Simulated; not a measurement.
Method: DFT PBE, scalar-relativistic, plane waves, PAW. Cutoff 420 eV, Γ-centred meshes of about 0.25 Å⁻¹ or finer for metals and 0.3 Å⁻¹ for insulators (2π included), Gaussian smearing. No spin polarisation.

A search over trial structures of In6O gave this relaxed cell.

```xyz
7
Lattice="3.3830 0.0000 0.0000 -1.6915 2.9298 0.0000 0.0000 0.0000 17.5241" Properties=species:S:1:pos:R:3 pbc="T T T"
In    0.0000    0.0000    1.8100
In    0.0000    1.9532   15.9486
In    0.0000    1.9532    4.6658
In    0.0000    0.0000   10.2513
In    1.6915    0.9766    7.4493
In    0.0000    1.9532   12.9399
O     0.0000    0.0000   17.0316
```

Task: Is it a true minimum?

Result: As far as tested, yes. The phonons at Γ show no imaginary mode. (Phonon run: 10×10×2 k mesh, Gaussian smearing of 0.10 eV.) After random moves of the atoms it relaxes back. Other q points weren't tested. The optical modes at Γ run from 15 to 327 cm⁻¹. In on its first site has 1 O at 2.30 Å, 9 In at 3.38–3.46 Å and 3 In at 3.91 Å; In on its second site is surrounded by 3 O at 2.23 Å, 1 In at 3.01 Å and 6 In at 3.38 Å; around In on its third site lie 12 In at 3.38–3.46 Å; O is surrounded by 4 In at 2.23–2.30 Å; 3 more sites not described.

Phonons of metals hang on the k mesh and the smearing.

Wall times, where recorded: PBE cell relaxation (7 atoms), 6.8 min on 4 threads; PBE phonon run, 13 min on 3 threads. They ran on Arm Neoverse V2. Launch command of the longer: `dft run input.yaml --threads 3 --pin off --max-ram 7680MiB --backend cpu --events-out ev --progress --plain --runs-dir out`. This isn't a like-for-like benchmark. The hosts were shared with other jobs. The program was a development build.
